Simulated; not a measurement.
**SiC: a single-point run**

Wanted: a converged single-point run for SiC, and a check of what comes out. The structure is shown as the input types it. The cell is built on a prototype (CsCl type) and needn't be the phase found in nature.

Computed with an electronic-structure code (density functional or hybrid calculation with the settings of its input, plane waves (as first typed), unless a step's input says otherwise).

5 further runs of the same task are left out: 1 for a known fault of the program, 4 that didn't finish.

### Step 1. The starting structure

Symmetry: Pm-3m, No. 221, cubic system. Conventional cell: a = 2.620 Å, b = 2.620 Å, c = 2.620 Å, α = 90.00°, β = 90.00°, γ = 90.00°. Si (site symmetry m-3m) has 8 C at 2.27 Å as nearest neighbours. Around C (site symmetry m-3m) lie 8 Si at 2.27 Å.

As a file:

```cif
data_structure
_symmetry_space_group_name_H-M 'Pm-3m'
_symmetry_Int_Tables_number 221
_cell_length_a 2.6201
_cell_length_b 2.6201
_cell_length_c 2.6201
_cell_angle_alpha 90.000
_cell_angle_beta 90.000
_cell_angle_gamma 90.000
_cell_volume 17.99
loop_
_atom_site_label
_atom_site_type_symbol
_atom_site_symmetry_multiplicity
_atom_site_Wyckoff_symbol
_atom_site_fract_x
_atom_site_fract_y
_atom_site_fract_z
_atom_site_occupancy
Si1 Si 1 a 0.00000 0.00000 0.00000 1
C1 C 1 b 0.50000 0.50000 0.50000 1
```

### Step 2. Running it

The input, input.yaml:

```yaml
crystal:
  lattice:
    - [2.620122866, 0.0, 0.0]
    - [0.0, 2.620122866, 0.0]
    - [0.0, 0.0, 2.620122866]
  atoms:
    - { symbol: Si, position: [0.0, 0.0, 0.0] }
    - { symbol: C, position: [0.5, 0.5, 0.5] }
kpoints:
  mp_grid: { grid: [6, 6, 6] }
hamiltonian:
  xc: r2scan
scf:
  occupations: { method: gaussian, width: 1.5 }
  n_extra_bands: 4
output:
  forces: true
  stress: true
  eigenvalues: true
```

The run is started by

```sh
$ dft run input.yaml --threads 4 --pin off --max-ram 3686MiB --backend cpu --events-out ev --progress --plain --runs-dir out
```

Q: Will this input give a usable result? If not, why, and what should change?

This run ends as converged. Convergence says nothing about whether the input makes sense.

In the input, scf.occupations.method is gaussian; scf.occupations.width is 1.5. Occupations are smeared over electronvolts, wider than many features of the bands.

The test: set scf.occupations.method to fermi_dirac and scf.occupations.width to 0.02.

Run times: of two timed runs behind this (inputs of 2 atoms), the shorter needed 3.4 s of wall time and the longer 3.7 s, on 4 threads (processor not recorded). Among them: r2SCAN single point, 3.4 s. The program was a development build.
